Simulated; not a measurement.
**Migration barriers of cation vacancies in spinel crystals**

Calculated with an electronic-structure code (density functional theory, PAW, plane waves); no spin–orbit coupling unless a column names it. Nudged elastic band with a climbing image, PBEsol, fixed supercells of 55 atoms, the single k point (¼, ¼, ¼) without its symmetry partners, no charge corrections. The last column is HSE06 on the PBEsol first end and highest image.

```csv
crystal,atom that jumps,cell charge,moment (μB),jump of the moving atom (Å),barrier forward (eV),barrier back (eV),HSE06 forward (eV)
CdIn2S4,Cd,−2,0 (no spin),4.61,0.44,0.44,0.49
CdIn2S4,In,−3,0 (no spin),3.49,0.71,0.71,0.72
MgGa2O4,Ga,−3,0 (no spin),2.75,1.02,1.05,1.03
MgGa2O4,Mg,−2,0 (no spin),3.54,0.53,0.53,0.56
MgIn2S4,In,−3,0 (no spin),3.45,?,?,?
MgIn2S4,Mg,−2,0 (no spin),4.59,0.47,0.47,0.52
ZnAl2O4,Al,−3,0 (no spin),2.72,1.56,1.55,1.68
ZnAl2O4,Zn,−2,0 (no spin),3.43,0.73,0.73,0.71
ZnGa2O4,Ga,−3,0 (no spin),2.72,0.96,0.96,1.02
ZnGa2O4,Zn,−2,0 (no spin),3.56,0.73,0.73,0.72
```

Question: Estimate the barrier for the jump of In in MgIn2S4 (cation vacancy, charge −3).

Answer: The run gave 0.64 eV forward and 0.64 eV back, HSE06 0.62 eV forward.

Question: With an assumed attempt frequency of 10¹³ per second, and taking the larger of each row's two barriers, how often does the easiest jump occur at 300 K and at 1000 K?

Answer: Cd in CdIn2S4 (q = −2), 0.44 eV: 10¹³·exp(−0.44/0.02585) ≈ 4e+05 and 10¹³·exp(−0.44/0.08617) ≈ 6e+10 per second.

Each band follows one chosen jump, which needn't be the easiest path. These jumps pass a metastable site on the way; the barrier is the higher hump. The one k point singles out an axis, so ends can be distorted along it. These are migration barriers alone; diffusion also needs the defect to form.

In every crystal the divalent cation crosses a lower barrier than the trivalent one, although its jump is longer, so distance doesn't set the order. The likely reason is that a trivalent ion is bound more strongly to its anions and pays more to squeeze through the triangular anion windows between neighbouring sites. HSE06 keeps this order throughout.

Site preference probably explains much of the rest. An octahedral ion normally passes through a tetrahedral site, which Ga³⁺ tolerates better than Al³⁺; this fits 0.96 eV for Ga in ZnGa2O4 against 1.56 eV for Al in ZnAl2O4, despite the smaller size of Al³⁺. Conversely, Zn²⁺ favours tetrahedral, covalent bonding and gives up more than Mg²⁺ on leaving it, in line with their barriers in the gallates. For Mg, the change from oxide to sulfide matters little.

The jump lengths suggest normal cation order, whereas real MgGa2O4 and MgIn2S4 are largely inverse, so the spread of barriers in their disordered lattices remains open.

Time and hardware: 10 timed runs behind this (PBEsol path search; inputs of 55 atoms) needed 16 to 35 s of wall time each (median 24 s), on one NVIDIA GB200 or GB300 GPU, with 8 threads of Arm Neoverse V2. Launch command of the longest: `dft run in.yaml --threads 8 --pin off --max-ram 118750MiB --runs-dir r --events-out ev --progress --plain --backend cuda --devices 0,`. The hosts were shared with other jobs. The program was a development build.
